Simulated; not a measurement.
Computed with DFT PBE, scalar-relativistic, plane waves, PAW. All cells share a 420 eV cutoff and Γ-centred k meshes spaced at most about 0.3 Å⁻¹ (about 0.25 or finer for metals, 2π included). No spin polarisation.

All energies are static (0 K, no zero-point motion).

**Question.** Which of these relaxed structures of Ta4In3 is the lowest in energy?
A. Space group Fmmm (No. 69), orthorhombic, a = 3.401 Å, b = 4.893 Å, c = 35.565 Å. Ta on its first site is surrounded by 2 Ta at 2.79 Å, 4 Ta at 2.98 Å, 2 In at 3.03 Å, 4 Ta at 3.29–3.40 Å and 2 In at 3.51 Å; Ta on its second site is surrounded by 8 Ta at 2.79–2.98 Å and 6 Ta at 3.29–3.40 Å; around In on a site of symmetry mmm lie 4 In at 2.98 Å, 6 In at 3.40–3.48 Å and 4 In at 3.90 Å; around In on a site of symmetry mm2 lie 4 In at 2.98 Å, 2 Ta at 3.03 Å, 4 In at 3.40–3.48 Å, 2 Ta at 3.51 Å and 2 In at 3.90 Å.
B. Space group P6/mmm (No. 191), hexagonal, a = 5.470 Å, c = 5.273 Å. Ta on a site of symmetry 6mm has 1 Ta at 2.48 Å, 1 Ta at 2.79 Å, 6 In at 3.07 Å and 6 Ta at 3.39 Å; Ta on a site of symmetry -6m2 is surrounded by 6 In at 3.07 Å, 3 Ta at 3.16 Å and 6 Ta at 3.39 Å; In is surrounded by 4 In at 2.74 Å and 8 Ta at 3.07 Å.

**Answer.** A. The other, B, lies 267 meV/atom higher. Counting all near atoms (those within 1.25 times the shortest distance at each site; a plus sign parts nearer from farther groups; a slash parts the counts of unlike sites): A has Ta 12/8+6, In 4+6/6+6; B has Ta 1+1+6/15, In 4+8. Both come from invented guesses. Even the lowest of the cells shown lies +0.14 eV/atom against the elements.

Spin–orbit coupling, which can matter for Ta, is left out. Cells relaxed within their symmetry can be saddle points. Some structure types and database cells were kept out of the candidates from the start, so a known form may be missing.
